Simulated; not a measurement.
input.yaml

```yaml
crystal:
  lattice:
    - [14.0, 0.0, 0.0]
    - [0.0, 14.4, 0.0]
    - [0.0, 0.0, 14.8]
  atoms:
    - { symbol: V, position: [0.5, 0.5, 0.5], spin: 1.0 }
  symmetry: { detect: false, time_reversal: true }
hamiltonian:
  xc: revpbe
  pseudopotentials:
    kind: paw
    paw:
      V: "pseudopotentials/V.paw"
basis:
  ecutwfc: 420
  fft_grid_basis: typed
kpoints:
  mp_grid: { grid: [1, 1, 1], shift: [0, 0, 0] }
magnetization:
  spin_polarized: true
scf:
  occupations: { method: fermi_dirac, width: 0.01 }
output:
  write_density: true
  write_potential: true
  elf: true
  volumetric_format: npy
```

Terminal output

```
Engine: dft, aarch64-unknown-linux-gnu
Pseudopotentials: kind: paw
Pseudopotential: V, paw, valence charge 13, recommended cutoff 420 eV (normal) 
Functional definition: revPBE
  parameter kappa = 1.245
  parameter beta = 0.06672455060314922
  exchange = pbe_x(kappa = kappa, mu = beta*pi^2/3)
  correlation = pbe_c(beta = beta)
Crystal: 1 atoms, lattice volume = 2983.680 Å³
Basis set: ecut = 420 eV, 58327 PW (Γ)
Bands: 11, of which v1, the nominal top of the filled ones, is band 7 counted from 1 (6 counted from 0)
Symmetry: 1 space group operations
k-points: 1
Non-local potential: V, projectors of the file, l = 0: 3, l = 1: 2, l = 2: 3, l = 3: 1
PAW form: soft (Blöchl's): semilocal exchange-correlation on the pseudo side does not see the compensation charge
PAW frozen core: V, regenerated for the run's functional, and the local potential with it (the file was generated under x = pbe(κ = 0.804, μ = 0.2195149727645171), c = pbe(β = 0.06672455060314922))
PAW one-centre angular grid: V, 590 points (default); XC on 64 Gauss nodes
Initial density: superposition of atomic densities (neutral atoms: chi_scale 0, normalization atom)
Starting moments: Σ|m| = 1 μB on 1 of 1 site
Initial wavefunctions: pseudopotential atomic-orbital guess
Functional: x = revpbe(κ = 1.245, μ = 0.2195149727645171), c = pbe(β = 0.06672455060314922)
SCF iter   1: F=—  HF=-2910.343543 eV  |F-HF|=—  |Δ(HF+E_count)|=         —  Δρ=1.86e-2 (↑1.86e-2 ↓1.09e-2)  dr2=2.55e0  dr2_m=5.90e0  M=4.638 μB ∫|m|=4.643 μB  β_m=0.30  ethr=3.10e-3  ⟨swp⟩=6.0  Hψ=158  notcnv=0
Mixer restart at iter 1: flushing history
spin=Collinear: Resta preconditioning applied to the charge; magnetization (m = ρ↑ − ρ↓) channel mixes plain (no charge-response kernel on spin).
SCF iter   2: F=—  HF=-2910.255525 eV  |F-HF|=—  |Δ(HF+E_count)|=   8.80e-2  Δρ=7.89e-3 (↑7.75e-3 ↓7.89e-3)  dr2=3.02e-2  dr2_m=1.66e0  M=4.205 μB ∫|m|=4.209 μB  β_m=0.41  ethr=3.10e-3  ⟨swp⟩=3.0  Hψ=74  notcnv=0  defer=1
SCF iter   3: F=—  HF=-2910.218290 eV  |F-HF|=—  |Δ(HF+E_count)|=   3.72e-2  Δρ=8.98e-3 (↑8.98e-3 ↓3.66e-3)  dr2=1.33e0  dr2_m=1.07e0  M=5.000 μB ∫|m|=5.004 μB  β_m=0.41  ethr=2.33e-4  ⟨swp⟩=3.0  Hψ=51  notcnv=0  defer=1
SCF iter   4: F=—  HF=-2910.485784 eV  |F-HF|=—  |Δ(HF+E_count)|=         —  Δρ=1.90e-3 (↑1.90e-3 ↓4.59e-4)  dr2=4.08e-2  dr2_m=2.87e-2  M=5.000 μB ∫|m|=5.004 μB  β_m=0.41  ethr=2.33e-4  ⟨swp⟩=5.0  Hψ=84  notcnv=0  defer=1
Mixer restart at iter 4: flushing history
SCF iter   5: F=—  HF=-2910.669350 eV  |F-HF|=—  |Δ(HF+E_count)|=         —  Δρ=2.48e-3 (↑2.48e-3 ↓2.18e-4)  dr2=4.47e-2  dr2_m=4.37e-2  M=4.943 μB ∫|m|=4.946 μB  β_m=1.00  ethr=2.33e-4  ⟨swp⟩=3.5  Hψ=60  notcnv=0
...
iteration 7: the least curvature of the free energy that was read at this close is 0.001 (0.106 in the run's own bands): near zero (its residual is 0.003), and the free energy falls along no way that was tried (none was if the reading's last walks met no value under 0.05)
The result is that of the SCF that stage 1 started: 0.012 eV lower in free energy than the state whose close was followed first; 14 iterations were spent on what was left
WARN: The output density's exchange-correlation potential varies sharply where the density is thin. Do not read a vacuum level from v_tot or v_xc, or from such a field of the output density. On a cell that repeats whose density bears no net charge and no dipole along the vacuum's axis use v_es (v_loc + v_h of the components); under efield.dipole_correction with no amplitude use v_es + v_field, which holds any external_charges[].barrier, or the levels of the report's work_function block, which leave it out; under a non-zero efield.amplitude the vacuum is tilted and has no level; on a cell that repeats and bears such a dipole with no correction it is tilted too, and efield.dipole_correction with no amplitude gives each side of its ramp a level where efield: is served; in a cell that repeats whose density bears a net charge (total_charge, or a fill off its count) it is curved and has none; of a slab under crystal.periodic whose density bears no net charge use v_es, which has a level on each side, short of where the two are joined; of another it falls or rises all the way out and has none; of a slab beside external_charges read slab_vacuum_level instead, which it has where they leave it neutral. The grid or the basis barely resolves most such structure, and the values can differ between equally converged runs; as a rule a tighter scf.convergence.dr2_threshold does not remove it. Where the density itself ripples (under the LDA too) a higher basis.ecutwfc lessens it. The files hold the spikes' plane waves up to the density's cutoff. Files: v_tot_of_output_density and the like, and their columns of v_z.tsv (output.write_potential); v_xc_of_output_density and the like, and their columns of v_comp_z.tsv (output.write_potential_components). Measured: with its Gaussian average of σ = 0.25 Å subtracted twice, the exchange-correlation potential is over 0.1 eV at 17216 of the grid points where the equally averaged density (valence and model cores) is under 1e-3 e/Å³, and 6.19 eV at the most among them, at an averaged density of 4.1e-5 e/Å³. The input density's (outcome.potential() and, of a run that writes arrays, v_tot and v_xc) is over 0.1 eV, so measured, at 17120 points of its own thin density, 6.19 eV at the most. See output.write_potential in the manual, Limitations
SCF converged after 7 iterations
Stability not told: the SCF's own minimisation came to no verdict on its close; the lowest value that the minimisation read is -3.6e1 (residual 1.1e1): no lower mode is shown, and none is ruled out
Magnetization: 5.0000 μB (9.0000 up, 4.0000 down)
Absolute magnetization: 5.0045 μB (∫|ρ↑−ρ↓|, with the PAW one-centre terms)
Spin contamination: 0.0003 ħ² per cell (⟨S²⟩ above its minimum at these occupations)
Per-site moments (μB) at R_I (Å): [(4.999748359991905, 5.775)]
Free energy (F): -2910.661104 eV
Harris-Foulkes:  -2910.661104 eV  (|F-HF|=6.65e-10)
Internal energy: -2910.660852 eV  (E = F + TS)
E sigma→0 (E₀):  -2910.660978 eV
Entropy (-TS):   -0.000252 eV (-0.252 meV/atom)
Fermi energy:    -2.629454 eV
--- Per-component energies (eV) ---
  E_band       = -383.423463
  E_kinetic    = 333.904294
  E_local      = -3128.155666  (includes V_loc(G=0)·N_el)
  E_nonlocal   = -33.105128
  E_hartree    = 1406.260597
  E_xc         = -125.576904
  E_vxc        = -158.129429  (∫ρ·V_xc dr)
  E_paw        = -1124.331675  (= ΣΔE_a)
  E_vpaw       = -210.457642  (= ΣTr[D̂ρ^β])
  E_aug_tail   = 0.000283  (compensation charges beyond the density's cutoff)
  E_ewald      = -239.619320
  E_core_change = -0.037333  (= ΣΔE_core)
  E_smearing   = -0.000252  (= −TS)
  E_closure    = 0.000000  (closes the sum)
  Σ components = -2910.661104   (vs F -2910.661104, Δ=0.00e0)
--- Band table (eV) ---
  k-point 0 ↑: bands = ["-67.0743", "-41.2876", "-40.8590", "-40.8589", "-4.1419", "-3.2705", "-3.2704", "-2.7006", "-2.7006", "-2.5652", "-1.1521"]
  k-point 0 ↓: bands = ["-63.8835", "-38.6481", "-37.3642", "-37.3639", "-1.5576", "-0.6197", "0.1744", "0.2027", "0.2030", "0.5808", "0.5957"]
```

Command:

```sh
dft run input.yaml --threads 4 --pin off --max-ram 8192MiB --backend cpu --events-out ev --progress --plain --runs-dir out
```

On 4 threads of Arm Neoverse V2 (shared host) this took about 72 s of wall time and 270 s of CPU time, with 1.5 GiB at the peak.
